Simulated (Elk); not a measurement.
**Eigenvalues along a path: ZnAu (Pm-3m)**

```
cell (Å)
  3.0395 0.0000 0.0000
  0.0000 3.0395 0.0000
  0.0000 0.0000 3.0395
atom  nuclear charge  fractional position
  1  79.00  0.0000 0.0000 0.0000
  2  30.00  0.5000 0.5000 0.5000
```

The cell is a prototype at a set volume, not relaxed; it needn't be the stable phase.

All numbers are PBEsol results (scalar-relativistic) from Elk 11.2.3 (with local patches), with a Γ-centred 11×11×11 k mesh, Fermi–Dirac smearing of 0.054 eV, R·Kmax = 7.5, lmax = 8, sphere radii Au 2.36, Zn 2.36 bohr, no spin polarisation. Methods: all-electron APW+lo with Dirac cores.

This run: nuclear charges 79.0 and 30.0.

Spin–orbit coupling is left out of the bands (the Dirac cores keep it), which matters for the heavy atoms. Elk's basis wasn't converged run by run.

Path points, in fractions of the reciprocal vectors: Γ (0.000, 0.000, 0.000), X (0.000, 0.500, 0.000), M (0.500, 0.500, 0.000), R (0.500, 0.500, 0.500). The distance column jumps between branches of the path. Levels in eV from the Fermi level; bands 14 to 28, counted from the lowest band of the run. The gap is zero.

```
# k(1/Å) point b14 b15 b16 b17 b18 b19 b20 b21 b22 b23 b24 b25 b26 b27 b28
0.000 Γ -11.64 -8.63 -8.63 -7.63 -7.63 -7.63 -5.74 -5.74 -3.82 -3.82 -3.82 5.16 5.16 5.16 10.31
0.207 - -11.45 -8.57 -8.56 -7.63 -7.63 -7.61 -5.79 -5.69 -3.98 -3.98 -3.84 3.91 5.55 5.55 10.98
0.413 - -10.89 -8.42 -8.38 -7.63 -7.63 -7.56 -5.92 -5.56 -4.40 -4.40 -3.90 1.69 6.60 6.60 11.42
0.620 - -10.02 -8.20 -8.17 -7.63 -7.63 -7.48 -6.11 -5.46 -4.86 -4.86 -3.97 -0.37 8.12 8.12 11.27
0.827 - -9.02 -8.04 -7.98 -7.62 -7.62 -7.42 -6.31 -5.54 -5.20 -5.20 -4.06 -1.82 9.96 9.96 10.77
1.034 X -8.36 -8.13 -7.88 -7.61 -7.61 -7.40 -6.40 -5.73 -5.33 -5.33 -4.08 -2.33 10.59 11.81 11.81
1.240 - -8.37 -8.15 -7.86 -7.66 -7.49 -7.44 -6.24 -6.13 -5.19 -4.79 -4.08 -2.30 9.21 9.67 11.52
1.447 - -8.51 -8.34 -7.78 -7.70 -7.69 -6.83 -6.48 -5.85 -4.88 -4.11 -4.04 -2.25 6.95 7.07 11.81
1.654 - -8.67 -8.62 -7.94 -7.91 -7.44 -6.63 -5.97 -5.21 -4.54 -4.14 -3.30 -2.20 4.40 5.18 11.46
1.860 - -8.84 -8.79 -8.06 -8.06 -7.24 -6.66 -5.46 -4.28 -4.17 -4.06 -2.69 -2.23 2.27 3.79 11.13
2.067 M -8.92 -8.84 -8.11 -8.11 -7.17 -6.63 -5.31 -4.17 -4.17 -3.16 -2.42 -2.42 1.29 3.26 11.01
2.311 - -8.86 -8.74 -8.07 -8.01 -7.27 -6.68 -5.51 -4.31 -4.16 -3.99 -3.63 -1.37 2.05 4.27 11.12
2.554 - -8.95 -8.43 -7.98 -7.76 -7.52 -6.99 -5.92 -4.92 -4.79 -4.59 -4.10 0.13 2.39 7.21 10.59
2.798 - -9.59 -8.26 -7.90 -7.85 -7.53 -7.53 -5.84 -5.29 -5.25 -4.72 -4.02 1.73 2.69 8.90 10.31
3.042 - -10.62 -8.37 -8.27 -7.74 -7.63 -7.49 -5.80 -5.57 -4.70 -4.49 -3.93 3.30 3.31 7.07 11.64
3.285 - -11.38 -8.55 -8.53 -7.66 -7.63 -7.58 -5.76 -5.70 -4.06 -4.04 -3.85 4.38 4.60 5.69 11.41
3.529 Γ -11.64 -8.63 -8.63 -7.63 -7.63 -7.63 -5.74 -5.74 -3.82 -3.82 -3.82 5.16 5.16 5.16 10.31
3.785 - -11.35 -8.53 -8.53 -7.65 -7.65 -7.57 -5.73 -5.73 -4.14 -3.93 -3.93 4.62 4.94 4.94 11.80
4.040 - -10.51 -8.29 -8.29 -7.73 -7.73 -7.47 -5.66 -5.66 -4.75 -4.26 -4.26 3.91 4.42 4.42 14.15
4.296 - -9.31 -7.99 -7.99 -7.84 -7.84 -7.65 -5.47 -5.47 -4.78 -4.68 -4.68 3.48 3.90 3.90 12.45
4.552 - -8.24 -7.95 -7.95 -7.91 -7.74 -7.74 -5.65 -5.65 -4.58 -4.58 -3.75 3.20 3.58 3.58 9.00
4.808 - -8.25 -8.00 -8.00 -7.56 -7.56 -7.32 -6.21 -6.21 -3.95 -3.95 -1.73 2.80 3.52 3.52 6.56
5.063 - -8.11 -7.98 -7.98 -7.40 -7.40 -7.11 -6.75 -6.75 -3.34 -3.34 1.02 2.16 3.71 3.71 5.38
5.319 R -7.95 -7.95 -7.95 -7.16 -7.16 -7.14 -7.14 -7.14 -3.08 -3.08 1.73 3.90 3.90 3.90 4.31
5.563 - -8.08 -8.03 -7.95 -7.48 -7.35 -6.94 -6.90 -6.75 -3.42 -3.22 1.58 1.82 2.92 4.47 5.38
5.806 - -8.25 -8.18 -7.95 -7.71 -7.50 -6.75 -6.46 -6.31 -4.14 -3.63 -0.43 0.35 3.64 5.77 5.91
6.050 - -8.34 -8.25 -7.92 -7.84 -7.62 -6.58 -6.34 -5.91 -4.94 -4.11 -1.59 -1.47 5.40 6.45 7.40
6.294 - -8.36 -8.19 -7.88 -7.83 -7.66 -6.83 -6.41 -5.65 -5.59 -4.18 -3.11 -2.10 7.55 7.73 8.25
6.537 - -8.36 -8.13 -7.89 -7.69 -7.52 -7.39 -6.18 -6.14 -5.40 -4.48 -4.10 -2.29 9.47 9.73 9.90
6.781 X -8.36 -8.13 -7.88 -7.61 -7.61 -7.40 -6.40 -5.73 -5.33 -5.33 -4.08 -2.33 10.59 11.81 11.81
8.243 R -7.95 -7.95 -7.95 -7.16 -7.16 -7.14 -7.14 -7.14 -3.08 -3.08 1.73 3.90 3.90 3.90 4.31
8.501 - -8.05 -8.02 -8.02 -7.70 -7.16 -6.84 -6.84 -6.82 -3.57 -3.10 2.03 2.35 2.54 2.54 6.90
8.759 - -8.34 -8.30 -8.09 -8.09 -7.17 -6.68 -6.08 -6.08 -4.46 -3.12 0.53 0.53 1.61 2.64 8.04
9.018 - -8.76 -8.68 -8.11 -8.11 -7.17 -6.64 -5.10 -5.01 -5.01 -3.15 -1.33 -1.33 1.35 3.10 9.83
9.276 M -8.92 -8.84 -8.11 -8.11 -7.17 -6.63 -5.31 -4.17 -4.17 -3.16 -2.42 -2.42 1.29 3.26 11.01
```

The Elk run behind this (2 atoms in its input) took 56 s on one thread of Arm Neoverse N1. Command: `OMP_NUM_THREADS=1 elk`. The host was shared, so the time is rough.
